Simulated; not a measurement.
# What a trial cell of Cu₂Te relaxes into

Level of theory: DFT PBE, scalar-relativistic, plane waves, PAW. Cutoff 420 eV, Γ-centred k mesh, Gaussian smearing, no spin polarisation in the final step.

Cu₂Te was placed on the sites of a reported VAu2 cell (Cmcm, No. 63), with Te in place of V, Cu in place of Au, at a guessed volume.

```
CELL_PARAMETERS angstrom
4.77008 -2.70503 0.00000
4.77008 2.70503 0.00000
0.00000 0.00000 5.26835
ATOMIC_POSITIONS crystal
Cu 0.89000 0.45000 0.25000
Cu 0.55000 0.11000 0.25000
Cu 0.45000 0.89000 0.75000
Cu 0.11000 0.55000 0.75000
Te 0.78000 0.22000 0.75000
Te 0.22000 0.78000 0.25000
```

Cell and atoms relax at zero pressure; the relaxation can't lower the symmetry of the start. After a coarse first stage the cell is made exact in the group found at 0.06 Å.

Energies over the elements count from the elements' standard structures at the same level, with no empirical corrections.

**Question.** Which crystal results?

**Answer.** It ends in I4/mmm (No. 139). The result has the CaC2 structure. Conventional cell: a = 3.753 Å, c = 7.579 Å. Around Cu lie 1 Cu at 2.43 Å, 1 Te at 2.58 Å, 4 Te at 2.92 Å and 4 Cu at 2.98 Å; Te is coordinated by 2 Cu at 2.58 Å and 8 Cu at 2.92 Å.

```
Cu Te
1.0
    -1.87674    1.87674    3.78973
     1.87674   -1.87674    3.78973
     1.87674    1.87674   -3.78973
Cu Te
2 1
Cartesian
  0.0000 0.0000 1.2132
  0.0000 0.0000 6.3663
  0.0000 0.0000 3.7897
```

**Question.** What are its volume, energy, density and gap?

**Answer.** The volume per atom is 17.80 Å³, the density is 7.92 g/cm³ and the energy over the elements is 0.19 eV/atom. The gap on the 14×14×14 mesh is 0 eV (a metal).

The final run used a 14×14×14 mesh on its 3-atom cell and 0.10 eV smearing. The k mesh leaves about 4 meV/atom of noise in metals. Spin–orbit coupling is left out. Symmetry constrained the relaxation, so the result can be a saddle point. The steps took about 10 core-minutes in all.